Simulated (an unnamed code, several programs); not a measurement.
AlGaN2 as one 4-atom ordering (R-3m) on the rocksalt lattice, relaxed with r2SCAN in the unnamed code (plane waves, PAW): space group R-3m (No. 166), trigonal; a = 2.921 Å, c = 14.312 Å in the conventional setting, 8.81 Å³ an atom. Around Al lie 6 N at 2.04 Å; around Ga lie 6 N at 2.09 Å; around N lie 3 Al at 2.04 Å and 3 Ga at 2.09 Å. The cell was then scaled with its shape and fractional coordinates held, which makes it stiffer than a relaxed compression. All values are calculated for a non-magnetic cell, which may be hypothetical.

```
V (Å³/atom)  E (meV/atom)
      8.282         28.72
      8.546          6.80
      8.810          0.00
      9.339         23.34
```

Problem. Pass a cubic E = c₀ + c₁u + c₂u² + c₃u³, with u = V − 8.744 Å³, through these points.

Solution. c₀ = 0.40, c₁ = -12.362, c₂ = 97.034, c₃ = -19.2543 (meV and Å³).

Problem. Where is the minimum, and what bulk modulus follows?

Solution. dE/du = 0 at u = +0.065, so V₀ = 8.81 Å³. B = V₀ d²E/dV² = 8.81 × (2c₂ + 6c₃u) = 8.81 × 186.564 = 1643 meV/Å³, and 1 meV/Å³ is 0.16022 GPa: 263 GPa. A third-order Birch-Murnaghan fit to all five points gives 8.81 Å³ and 261 GPa.

Problem. Predict the energy and the pressure at the withheld volume, 9.074 Å³.

Solution. With u = +0.330: E ≈ 6.20 meV and P = −dE/dV ≈ -7.27 GPa. The run gives 6.15 meV and, from its stress, -7.25 GPa.

Run times: 5 of the runs behind this (r2SCAN single point; inputs of 4 atoms) took 3.3 to 3.5 s of wall time each (median 3.4 s), on 2 threads of Arm Neoverse V1. Launch command: `dft run input.yaml --threads 2 --pin off --max-ram 2764MiB --backend cpu --events-out ev --progress --plain --runs-dir out`. The hosts were shared with other jobs. The unnamed code was a development build.
